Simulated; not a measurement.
Charge transition levels of Bi started on a Si site next to a Si vacancy in β-Si3N4 (first site at 0.232, 0.406, 0.417 in fractions of the cell)

Supercell of 41 atoms (a = 7.625 Å, b = 7.625 Å, c = 8.731 Å, α = 90.00°, β = 90.00°, γ = 120.00°), the single k point (¼, ¼, ¼) without its symmetry partners, the program with PAW and plane waves, without spin–orbit coupling. Each charge state was relaxed with PBEsol; other functionals are single points on PBEsol atoms; where several starts ran, each row takes the lowest. The valence top and gap of the host come from its small cell on a dense mesh, with the band extrema sought between the mesh points, lined up by the mean potential. Energies hold the monopole and alignment terms (assumed dielectric constant 8) and put the Fermi level at the host's valence top.

PBEsol (host gap 4.19 eV):

```csv
charge,energy less that of q = 0 (eV),moment (μB),nearest atoms to the placed atom or the middle of the vacant sites (Å)
0,0.000,1.0 (absolute 2.8),"N 2.07, N 2.08, N 2.10, N 2.15"
−1,-1.531,0 (no spin),"N 2.13, N 2.13, N 2.37, N 2.60"
−2,0.155,1.0,"N 2.15, N 2.17, N 2.44, N 2.46"
```

Where do the PBEsol transition levels lie? A level (q/q′) is [E(q′) − E(q)]/(q − q′).

Among the charges computed, from the valence top: (0/−1) at -1.53 eV, below the gap; (−1/−2) at 1.69 eV.

With a host gap of 5.76 eV, estimate where HSE06 puts the levels of the charges 0, −1, −2.

Among the charges computed, from the valence top: (0/−1) at -0.44 eV, below the gap; (−1/−2) at 2.33 eV.

HSE06 (host gap 5.76 eV):

```csv
charge,energy less that of q = 0 (eV),moment (μB),nearest atoms to the placed atom or the middle of the vacant sites (Å)
0,0.000,1.0 (absolute 3.2),"N 2.07, N 2.08, N 2.10, N 2.15"
−1,-0.443,0 (no spin),"N 2.13, N 2.13, N 2.37, N 2.60"
−2,1.887,1.0,"N 2.15, N 2.17, N 2.44, N 2.46"
```

By HSE06 the formation energies against the elements at the valence top are 19.09 eV (q = 0), 18.65 eV (q = −1), 20.98 eV (q = −2). Which of these states is stable with the Fermi level 1.44 eV above the valence top?

E(q) + q·E_F gives 19.09 eV (q = 0), 17.21 eV (q = −1), 18.10 eV (q = −2), so q = −1.

A level within a few tenths of an eV of an edge may be shallow, or near the edge only because that functional's gap is too small. A cell of this size at one k point can't place a shallow carrier.

Each state relaxed from few starts and may have missed a lower structure; the structure can change with the charge, also beyond the atoms listed.

The alignment term reaches 0.59 eV here, and the levels are uncertain by a good part of that.

A level outside the gap means that one of its two charge states isn't stable for a Fermi level in the gap, in this cell.

With the Fermi level in the gap, the singly negative state lies below the neutral one in both functionals, and the second electron goes in at a level slightly below mid-gap. That level moves up in HSE06 but keeps nearly the same fraction of the gap.

Replacing two Si atoms with one Bi leaves the surrounding N short of electrons, so acceptor behaviour is expected. In the neutral state, the absolute moment well above the net one points to partly cancelling spins, probably in N 2p dangling orbitals. The four similar Bi–N distances give way to two short and two long ones on charging. This suggests that Bi moves from a Bi(V)-like state towards Bi(III) with a stereochemically active 6s lone pair, so the first level probably reflects rebonding as well as simple hole filling.

Because the singly negative state was held without spin, an open-shell solution of lower energy would widen its range of Fermi levels. Without the triply negative state, the doubly negative one can't be called stable up to the conduction band.

Wall times, where recorded: PBEsol single point (5 runs, 2 to 42 atoms), 1.5 to 6.9 s each on 7 to 8 threads, plus one NVIDIA GB300 GPU for 2 of the runs; HSE06 single point (7 runs, 2 to 42 atoms), 7.4 s to 2.1 min each on 2 to 8 threads, plus one NVIDIA GB300 GPU for one of the runs; PBEsol relaxation (3 runs, 41 atoms), 78 s to 2.9 min each on 7 threads. They ran on 2 to 8 threads of Arm Neoverse V2 (where recorded), plus one NVIDIA GB300 GPU for 3 of the runs. Launch command of the longest: `dft run in.yaml --threads 7 --pin off --max-ram 13300MiB --runs-dir r --events-out ev --progress --plain`. The times give a sense of scale, and aren't a controlled comparison. Some machines were shared, so the times are rough. The program was a development build.
